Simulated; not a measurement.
Method: DFT PBE, scalar-relativistic, plane waves, PAW. Settings: cutoff 420 eV, Γ-centred meshes spaced at most about 0.3 Å⁻¹, and about 0.25 Å⁻¹ or finer for metals (2π included), Gaussian smearing. No spin polarisation.

All energies are static (0 K, no zero-point motion).

Question: Which of these relaxed structures of Ta3P4 is the lowest in energy?
A. Space group I4/mmm (No. 139), tetragonal, a = 3.282 Å, c = 19.626 Å. Ta on a site of symmetry 4/mmm is surrounded by 8 P at 2.67 Å, 2 P at 2.92 Å and 4 Ta at 3.28 Å; around Ta on a site of symmetry 4mm lie 5 P at 2.52–2.58 Å, 1 P at 2.98 Å, 4 Ta at 3.06 Å and 4 Ta at 3.28 Å; P on its first site has 4 Ta at 2.52 Å, 4 P at 2.82 Å, 2 Ta at 2.92–2.98 Å and 4 P at 3.28 Å; P on its second site has 5 Ta at 2.58–2.67 Å, 1 P at 2.65 Å, 4 P at 2.82 Å and 4 P at 3.28 Å.
B. Space group P4/mmm (No. 123), tetragonal, a = 3.556 Å, c = 9.849 Å. Ta on a site of symmetry 4mm has 6 P at 2.40–2.53 Å; Ta on a site of symmetry 4/mmm is surrounded by 6 P at 2.51–2.64 Å; P on a site of symmetry 4/mmm has 6 Ta at 2.51–2.53 Å; P on a site of symmetry 4mm has 5 Ta at 2.52–2.64 Å; 1 more site not described.

Answer: A. The other, B, lies 0.31 eV/atom higher. Counting P atoms around Ta (those within 1.25 times the shortest such distance or 1.15 times the sum of covalent radii; a plus sign parts nearer from farther groups; a slash parts the counts of unlike sites): A has Ta 5+1/8+2; B has Ta 6. Origin: A, invented, then shaken at random and relaxed again; B, invented. Shaken at random and relaxed again, B falls into A, 0.31 eV/atom lower, so it is a saddle point or a shallow minimum.

These runs have no spin–orbit coupling, which can matter for Ta. Cells without such a test can be saddle points. Some types were kept out of the candidates beforehand, so the set may lack a known form.
